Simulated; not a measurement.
Calculated with an electronic-structure code: BaMg₂Sb₂, settings compared

input.yaml:

```yaml
crystal:
  lattice:
    - [2.362977, 4.286336, -0.094746]
    - [-2.400363, 4.307921, -0.053105]
    - [-0.07043, -0.144377, 7.890789]
  atoms:
    - { symbol: Sb, position: [0.310782, 0.345814, 0.299225] }
    - { symbol: Sb, position: [0.692859, 0.669103, 0.730709] }
    - { symbol: Mg, position: [0.418432, 0.291715, 0.650102] }
    - { symbol: Mg, position: [0.641223, 0.609932, 0.371576] }
    - { symbol: Ba, position: [0.988488, 0.987984, 0.997836] }
kpoints:
  mp_grid: { grid: [4, 4, 3], shift: [0.0, 0.5, 0.0] }
magnetization:
  spin_polarized: true
scf:
  occupations: { method: fermi_dirac, width: 0.0392 }
hamiltonian:
  pseudopotentials: { kind: paw }
  xc: pbesol
basis:
  ecutwfc: 420
total_charge: 1.0
output:
  forces: true
  stress: true
  eigenvalues: true
```

Launch command:

```bash
dft run input.yaml --threads 1 --pin off --max-ram 2560MiB --backend cpu --events-out ev --progress --plain --runs-dir out
```

Origin of the cell: a cell with some sites substituted, so it need not be a known compound.

Output of this run (shortened):

```
Pseudopotentials: kind: paw
Pseudopotential: Sb, paw, valence charge 15, recommended cutoff 420 eV (normal), Sb.paw
Pseudopotential: Mg, paw, valence charge 10, recommended cutoff 420 eV (normal), Mg.paw
Pseudopotential: Ba, paw, valence charge 10, recommended cutoff 420 eV (normal), Ba.paw
Functional definition: PBEsol
  exchange = pbesol_x
  correlation = pbesol_c
Crystal: 5 atoms, lattice volume = 161.447 Å³
Basis set: ecut = 420 eV, 3143 PW (Γ), exchange–correlation on 72×72×108 points (8 copies of the dense FFT grid, shifted against one another)
Bands: 36, of which v1, the nominal top of the filled ones, is band 30 counted from 1 (29 counted from 0)
Symmetry: 1 space group operations
Space group: P1 (ITA 1), of the structure as read, at distance tolerance 5.4e-5 Å
k-points: 24 of 48 (time reversal used)
[… 8 lines left out …]
Initial density: superposition of atomic densities (chi_scale 0.1, normalization cell, long waves kept (reshape's long-wave potential 0.06 eV rms))
Functional: x = pbesol(κ = 0.804, μ = 0.123457), c = pbesol(β = 0.046)
SCF iter   1: F=—  HF=-22513.577046 eV  Δρ=2.02e-2  dr2=3.10e0  dr2_m=0.00e0  M=0.000 μB ∫|m|=0.000 μB
SCF iter   2: F=—  HF=-22513.155955 eV  Δρ=1.47e-2  dr2=2.02e0  dr2_m=0.00e0  M=0.000 μB ∫|m|=0.000 μB  defer=37
SCF iter   3: F=—  HF=-22510.307467 eV  Δρ=1.14e-2  dr2=4.88e-1  dr2_m=1.54e-1  M=2.756 μB ∫|m|=2.756 μB  defer=37
SCF iter   4: F=—  HF=-22512.359132 eV  Δρ=7.49e-3  dr2=1.58e-1  dr2_m=5.94e-2  M=0.926 μB ∫|m|=0.939 μB  defer=52
SCF iter   5: F=—  HF=-22512.490291 eV  Δρ=3.91e-3  dr2=8.62e-2  dr2_m=1.38e-2  M=0.710 μB ∫|m|=0.722 μB  defer=62
[… 3 lines left out …]
SCF iter   9: F=—  HF=-22512.537762 eV  Δρ=6.48e-5  dr2=9.56e-5  dr2_m=0.00e0  M=0.000 μB ∫|m|=0.000 μB  defer=27
SCF iter  10: F=—  HF=-22512.537812 eV  Δρ=3.13e-5  dr2=2.29e-5  dr2_m=0.00e0  M=0.000 μB ∫|m|=0.000 μB  defer=27
SCF iter  11: F=—  HF=-22512.537816 eV  Δρ=1.25e-5  dr2=6.06e-6  dr2_m=0.00e0  M=0.000 μB ∫|m|=0.000 μB  defer=27
SCF iter  12: F=—  HF=-22512.537815 eV  Δρ=3.35e-6  dr2=2.44e-7  dr2_m=0.00e0  M=0.000 μB ∫|m|=0.000 μB  defer=27
SCF iter  13: F=-22512.537815 eV  HF=-22512.537815 eV  Δρ=1.29e-6  dr2=1.81e-8  dr2_m=0.00e0  M=0.000 μB ∫|m|=0.000 μB
SCF 1 converged in 13 iterations: F = -22512.537815 eV  dr2 = 1.81e-8
SCF converged after 13 iterations
Magnetization: 0.0000 μB (29.5000 up, 29.5000 down)
Absolute magnetization: 0.0000 μB (∫|ρ↑−ρ↓|)
Spin contamination: 0.0000 ħ² per cell (⟨S²⟩ above its minimum at these occupations)
Per-site moments (μB) at R_I (Å): [(0.0, 1.073048), (0.0, 1.113324), (0.0, 1.113324), (0.0, 1.073048), (0.0, 1.370278)]
Free energy (F): -22512.537815 eV
Harris-Foulkes:  -22512.537815 eV  (|F-HF|=1.28e-9)
Internal energy: -22512.515898 eV  (E = F + TS)
E sigma→0 (E₀):  -22512.526857 eV
Entropy (-TS):   -0.021917 eV (-4.383 meV/atom)
Fermi energy:    6.195275 eV
--- Per-component energies (eV) ---
  E_band       = -1155.205705
  E_kinetic    = 727.517196
  E_local      = -7670.465931  (includes V_loc(G=0)·N_el)
  E_nonlocal   = 978.904001
  E_hartree    = 3142.638946
  E_xc         = -491.034636
  E_vxc        = -392.758907  (∫ρ·V_xc dr)
  E_paw        = -14704.451465  (= ΣΔE_a)
  E_vpaw       = -1083.682154  (= ΣTr[D̂ρ^β])
  E_aug_tail   = -0.000010  (compensation charges beyond the density's cutoff)
  E_ewald      = -4496.556870
  E_core_change = 0.932872  (= ΣΔE_core)
  E_smearing   = -0.021917  (= −TS)
[… 3 lines left out …]
  atom   1  Sb     0.212656    -1.353793    -0.924678
  atom   2  Sb     0.716951    -0.465775     0.317110
  atom   3  Mg    -0.802903    -0.031455    -0.163053
  atom   4  Mg    -0.222472     1.377001     0.200679
  atom   5  Ba     0.095768     0.474027     0.569953
  max |Σ_I F_I| component: 1.12e-5 eV/Å
--- Stress (GPa, compression-positive) ---
        1.852719      -0.252503       1.298537
       -0.252503       4.414234       1.934617
        1.298537       1.934617       5.068981
  P = ⅓ Tr σ = 3.7786 GPa (37.786 kbar)
```

The same input was run again with these changes:

1. `kpoints.mp_grid.grid` [4, 4, 3] → [1, 1, 1]
2. `basis.ecutwfc` 420 → "22.0 Ry"
3. `scf.mixing.algorithm` default → anderson; `scf.mixing.beta` default → 0.3; `scf.mixing.ndim` default → 8; `kpoints.mp_grid.shift` [0.0, 0.5, 0.0] → [0.5, 0.5, 0.5]
4. `scf.occupations.width` 0.0392 → default; `scf.occupations.method` fermi_dirac → tetrahedron; `scf.convergence.dr2_threshold` default → 1.0e-08

| run | end | SCF iterations | P (GPa) | max force component (eV/Å) | gap on mesh (eV) | moment (μB) | ΔE(σ→0) (meV/atom) |
| --- | --- | --- | --- | --- | --- | --- | --- |
| base | converged | 13 | – | 1.377 | none | 0.00 | 0 |
| 1 | converged | 15 | – | 2.091 | – | 1.00 | -248.07 |
| 2 | converged | 13 | – | 1.377 | none | 0.00 | 50.08 |
| 3 | converged | 16 | – | 1.365 | none | 0.00 | -9.31 |
| 4 | converged | 14 | – | 1.371 | none | 0.00 | -0.65 |

Energies are compared only where functional, datasets, charge and starting cell are the same.

Not properties of the system: run 1 (too coarse or loose: `kpoints.mp_grid.grid` = [1, 1, 1]), run 2 (too coarse or loose: `basis.ecutwfc` = "22.0 Ry").

Caveats of the base run: charged cell with a uniform background, whose pressure depends on convention; no moments, though an odd count or open d shells may carry them; no spin-orbit coupling, though heavy elements are present; spin is on but no moment was typed; the k mesh is coarse if the cell is a metal.

Run 1: one start, so the magnetic state may not be the lowest.
Run 2: the cutoff lies below the datasets' advice.
Run 4: forces and stress under tetrahedra may miss the slope of the energy.

The base run ran for 21 s of wall time on 1 CPU thread(s) of a shared host, from the program's own first density.
